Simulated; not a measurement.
This Ti2AlN3 structure is the end of a relaxation. The cell was found from a structure generator's guess, not taken from experiment.

All numbers below come from DFT PBE, scalar-relativistic, plane waves, PAW. Cutoff 420 eV, Γ-centred mesh, Gaussian smearing, no spin polarisation.

```yaml
crystal:
  lattice:
    - [3.19131, 0.00000, 0.00000]
    - [-1.59566, 2.76376, 0.00000]
    - [0.00000, 0.00000, 7.95495]
  atoms:
    - { symbol: Ti, position: [0.00000, 0.00000, 0.00144] }
    - { symbol: Ti, position: [0.66667, 0.33333, 0.33648] }
    - { symbol: Al, position: [0.33333, 0.66667, 0.66282] }
    - { symbol: N, position: [0.33333, 0.66667, 0.90562] }
    - { symbol: N, position: [0.66667, 0.33333, 0.59261] }
    - { symbol: N, position: [0.00000, 0.00000, 0.25103] }
```

Energies over the elements count from the elements' standard structures at the same level (N₂ as a molecule), with no fitted energy shifts.

Problem. What space group does it have?

Solution. P3m1 (No. 156), with Ti and Al ordered on zinc blende sites. Conventional cell: a = 3.191 Å, c = 7.955 Å. Ti on its first site is surrounded by 4 N at 1.99 Å; around Ti on its second site lie 4 N at 1.96–2.04 Å; around Al lie 4 N at 1.93 Å; around N on its first site lie 1 Al at 1.93 Å and 3 Ti at 1.99 Å; 2 more sites not described.

Problem. What is its formation energy per atom?

Solution. −1.30 eV/atom.

Problem. Is it a metal?

Solution. Yes, bands cross the Fermi level on the 12×12×6 mesh.

The last run used a 12×12×6 mesh (in the run's order of axes) for its 6-atom cell and Gaussian smearing of 0.10 eV. Symmetry constrained the relaxation, so the result can be a saddle point. Another cell of Ti2AlN3 relaxed alike, in P-3m1, lies 190 meV/atom lower, so this cell isn't the stable form at this level.

Wall time of the runs with 6 atoms in the input, where recorded: PBE single point, 10 s; PBE cell relaxation (3 runs), 41 to 80 s each. They ran on one thread of Intel Xeon at 2.7 GHz. Launch command: `dft run input.yaml --threads 1 --pin off --max-ram 2560MiB --backend cpu --events-out ev --progress --plain --runs-dir out`. The times give a sense of scale, and aren't a controlled comparison. The hosts were shared, and the program was a development build.
